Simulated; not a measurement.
The cell below belongs to a search over invented structures; it isn't taken from experiment.

Input and command of a plane-wave DFT calculation:

```yaml
crystal:
  lattice:
    - [-1.7353033134, 2.9240079919, 5.8146505752]
    - [1.7353033134, -2.9240079919, 5.8146505752]
    - [1.7353033134, 2.9240079919, -5.8146505752]
  atoms:
    - { symbol: Sr, position: [0.0, 0.0, 0.0] }
    - { symbol: Pr, position: [0.6607820375, 0.1607820375, 0.5] }
    - { symbol: Pr, position: [0.3392179625, 0.8392179625, 0.5] }
    - { symbol: C, position: [0.6159401339, 0.5, 0.1159401339] }
    - { symbol: C, position: [0.3840598661, 0.5, 0.8840598661] }
basis:
  ecutwfc: 660
kpoints:
  mp_grid: { grid: [10, 10, 10] }
hamiltonian:
  xc: pbe
  pseudopotentials:
    kind: paw
    paw: { Pr: "pseudopotentials/pbe/nc/lanthanide_3plus/Pr.nc.paw" }
scf:
  occupations: { method: gaussian, width: 0.1 }
output:
  forces: true
  stress: true
  eigenvalues: true
relax:
  adjacent_minimum: "off"
  f_tol: 0.01
  max_steps: 30
  cell: { stress_tol: 0.1, fix: [volume] }
```

```bash
dft run input.yaml --threads 1 --pin off --max-ram 2816MiB --backend cpu --events-out ev --progress --plain --runs-dir out
```

Processor: Intel(R) Xeon(R) Platinum 8488C (Sapphire Rapids), 1 thread, on a host shared with other jobs.

Task: Estimate time, memory and problem size.

Result: About 5.3 min, peak memory 1 GiB. It solves 25 bands at 171 k points (after reduction by symmetry) with about 4551 plane waves, in 41 SCF iterations over 7 ionic steps.

With its 4f electrons in the core of a norm-conserving potential, the lanthanide is trivalent by construction, without f bands, f moments or other valences.
